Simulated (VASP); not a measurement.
## From VASP inputs to the unnamed code: Be2C (strained antifluorite)

INCAR

```
SIGMA = 0.02
LASPH = .TRUE.
ISMEAR = -1
NSW = 0
LCHARG = .FALSE.
EDIFF = 1E-7
IBRION = -1
ENCUT = 520
GGA = PE
PREC = Accurate
ISIF = 2
LREAL = .FALSE.
LWAVE = .FALSE.
NBANDS = 11
NELM = 120
```

KPOINTS

```
KPOINTS created by Atomic Simulation Environment
0
Gamma
10 10 10
0 0 0
```

KPOINTS_OPT

```
special points
7
Reciprocal
0.0000000000 0.0000000000 0.0000000000 1
0.5000000000 0.0000000000 0.5000000000 1
0.6250000000 0.2500000000 0.6250000000 1
0.3750000000 0.3750000000 0.7500000000 1
0.5000000000 0.5000000000 0.5000000000 1
0.5000000000 0.2500000000 0.7500000000 1
0.5000000000 0.5000000000 0.0000000000 1
```

POSCAR

```
C  Be
 1.0000000000000000
     0.0000000000000000    2.2036953512999999    2.1598125988999999
     2.2036953512999999    0.0000000000000000    2.1598125988999999
     2.2036953512999999    2.2036953512999999    0.0000000000000000
 C   Be
   1   2
Cartesian
  0.0000000000000000  0.0000000000000000  0.0000000000000000
  1.1018476756499997  1.1018476756499997  1.0799062994499997
  3.3055430269499992  3.3055430269499992  3.2397188983499987
```

VASP ran with the recommended PBE PAW datasets (8 valence electrons in the cell).

Translate these files to an unnamed-code input.



```yaml
crystal:
  lattice:
    - [0.0, 2.2036953513, 2.1598125989]
    - [2.2036953513, 0.0, 2.1598125989]
    - [2.2036953513, 2.2036953513, 0.0]
  atoms:
    - { symbol: C, position: [0.0, 0.0, 0.0] }
    - { symbol: Be, position: [0.25, 0.25, 0.25] }
    - { symbol: Be, position: [0.75, 0.75, 0.75] }
kpoints:
  mp_grid: { grid: [10, 10, 10] }
  band_path:
    path:
      - [0.0, 0.0, 0.0]
      - [0.5, 0.0, 0.5]
      - [0.625, 0.25, 0.625]
      - [0.375, 0.375, 0.75]
      - [0.5, 0.5, 0.5]
      - [0.5, 0.25, 0.75]
      - [0.5, 0.5, 0.0]
    npoints: 1
hamiltonian:
  xc: pbe
scf:
  occupations: { method: fermi_dirac, width: 0.02 }
  n_extra_bands: 4
output:
  forces: true
  stress: true
  eigenvalues: true
  write_density: true
  write_potential: true
  elf: true
  volumetric_format: npy
```

Other inputs would serve too.

```csv
,VASP,unnamed code
gap between bands v and c,0.86 eV,0.87 eV
least direct gap,3.76 eV,3.77 eV
pressure,-6.1 GPa,-6.5 GPa
```

Each program uses its own PAW datasets. VASP's cell holds 8 valence electrons and the unnamed code's 8. The unnamed code's stress includes a Pulay correction; VASP's doesn't.

Timing: the PBE single point behind this (3 atoms in its input) needed 13 s of wall time on one MPI rank of Intel Xeon Platinum 8488C. The command was `mpirun -np 1 vasp_std`. The host was shared with other jobs, which can slow a run.
